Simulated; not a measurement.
Method: DFT PBE, scalar-relativistic, plane waves, PAW. All cells share a 420 eV cutoff and Γ-centred k meshes spaced about 0.3 Å⁻¹ or finer (0.25 for metals, 2π included). These runs have no spin polarisation.

All energies are static (0 K, no zero-point motion).

Two forms of TaCuN2 were relaxed alike.

A.

Space group P-6m2 (No. 187). a = 3.073 Å, b = 3.073 Å, c = 6.053 Å, α = 90.00°, β = 90.00°, γ = 120.00°
| atom | site | symmetry | x | y | z |
| --- | --- | --- | --- | --- | --- |
| Ta | 1e | -6m2 | 0.6667 | 0.3333 | 0.0000 |
| Cu | 1b | -6m2 | 0.0000 | 0.0000 | 0.5000 |
| N | 2g | 3m. | 0.0000 | 0.0000 | 0.1947 |

B.

Space group P3m1 (No. 156). a = 3.159 Å, b = 3.159 Å, c = 5.255 Å, α = 90.00°, β = 90.00°, γ = 120.00°
```
atom  site  symmetry       x       y       z
  Ta    1a       3m. 0.0000  0.0000  0.9734
  Cu    1b       3m. 0.3333  0.6667  0.4116
   N    1b       3m. 0.3333  0.6667  0.7796
   N    1c       3m. 0.6667  0.3333  0.1933
```

Task: Which is lower in energy, and by how much?

Result: B is lower, by 88 meV/atom. A has space group P-6m2 (No. 187), 12.4 Å³/atom and no gap on its mesh; B has space group P3m1 (No. 156), 11.4 Å³/atom and a gap of 0.80 eV. Counting N atoms around Cu and Ta (those within 1.25 times the shortest such distance or 1.15 times the sum of covalent radii; a plus sign parts nearer from farther groups), A has Ta 6, Cu 2 and B has Ta 6, Cu 1+3. The denser one is the lower, and pressure would at first widen the difference. Both come from trial cells of a structure search, whose lowest cell (C2/m, 12.6 Å³/atom) lies 100 meV/atom below the lower of the two. The part of the Crystallography Open Database at hand lists TaCuN2 in space group No. 166, which no cell shown has.

Spin–orbit coupling, which can matter for Ta, is left out. Kohn–Sham gaps at this level usually fall short of measured ones. The zero gap of P-6m2 may come from the functional, which often closes small gaps, or the cell may be a true semimetal. Trial moments fell under 0.15 μB along the way in P-6m2 and P3m1; another start might hold them. With atoms moved at random, B (by 100 meV/atom) fell into a lower structure. A had no clear such test and can be a saddle point. Some types were kept out of the candidates beforehand, so the set may lack a known form.

Time and hardware: 5 of the runs behind this (PBE cell relaxation; inputs of 4 to 8 atoms) needed 38 s to 3.5 min of wall time each (median 71 s), on one thread of Arm Neoverse V1. Launch command: `dft run input.yaml --threads 1 --pin off --max-ram 2560MiB --backend cpu --events-out ev --progress --plain --runs-dir out`. The hosts were shared, and the program was a development build.
